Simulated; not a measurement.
Level of theory: DFT PBE, scalar-relativistic, plane waves, PAW. Settings: cutoff 420 eV, Γ-centred meshes spaced at most about 0.3 Å⁻¹, and about 0.25 Å⁻¹ or finer for metals (2π included), Gaussian smearing. No spin polarisation.

Each guess is relaxed in cell and atoms at zero pressure, on a coarse mesh first where it starts far from rest and then on a converged one. The steps can't lower the symmetry of the start, but it can rise. Energies are static (0 K, no zero-point motion).

Two unrelaxed guesses for Zn₂SbO₃:

A.

Space group R-3m:H (No. 166). a = 5.212 Å, b = 5.212 Å, c = 12.405 Å, α = 90.00°, β = 90.00°, γ = 120.00°
| atom | site | symmetry | x | y | z |
| --- | --- | --- | --- | --- | --- |
| Zn | 6c | 3m | 0.3333 | 0.6667 | 0.2965 |
| Sb | 3a | -3m | 0.0000 | 0.0000 | 0.0000 |
| O | 9d | .2/m | 0.8333 | 0.1667 | 0.1667 |

B.

Space group P-3m1 (No. 164). a = 4.591 Å, b = 4.591 Å, c = 5.599 Å, α = 90.00°, β = 90.00°, γ = 120.00°
```csv
atom,site,symmetry,x,y,z
Zn,2d,3m.,0.6667,0.3333,0.7701
Sb,1b,-3m.,0.0000,0.0000,0.5000
O,3e,.2/m.,0.5000,0.0000,0.0000
```

Task: Do they relax into the same structure? If not, which is lower?

Result: No. A ends lower, by 180 meV/atom. A: R-3m at 16.2 Å³/atom → R-3m at 13.6 Å³/atom; B: P-3m1 at 17.0 Å³/atom → P6/mmm at 12.5 Å³/atom. The shortest distance is 2.17 Å (Sb–O) in the end of A and 2.13 Å (Zn–O) in the end of B. The end of B holds Sb–Sb chains (shortest 2.81 Å); in the end of A the shortest Sb–Sb distance is 4.34 Å. End of A. Conventional cell: a = 5.942 Å, c = 7.978 Å. Around Zn lie 3 O at 2.29 Å, 1 Zn at 2.30 Å and 1 Sb at 2.84 Å; around Sb lie 6 O at 2.17 Å and 2 Zn at 2.84 Å; around O lie 2 Sb at 2.17 Å and 2 Zn at 2.29 Å. End of B. Conventional cell: a = 5.542 Å, c = 2.813 Å. Around Zn lie 6 O at 2.13 Å, 2 Zn at 2.81 Å, 3 Zn at 3.20 Å and 3 Sb at 3.20 Å; Sb is surrounded by 2 Sb at 2.81 Å, 12 O at 3.11 Å and 6 Zn at 3.20 Å; O is surrounded by 4 Zn at 2.13 Å, 6 O at 2.77–2.81 Å and 4 Sb at 3.11 Å.

Ends held by symmetry can be saddle points. Neither end is the lowest form computed: that has space group P-4m2 (No. 115) and lies 7 meV/atom below the better end. These runs have no spin–orbit coupling, which can matter for Sb. In R-3m, P6/mmm an odd number of electrons in the primitive cell allows no gap without spin; a larger cell or a magnetic state could open one. Some types were kept out of the candidates beforehand, so the set may lack a known form.
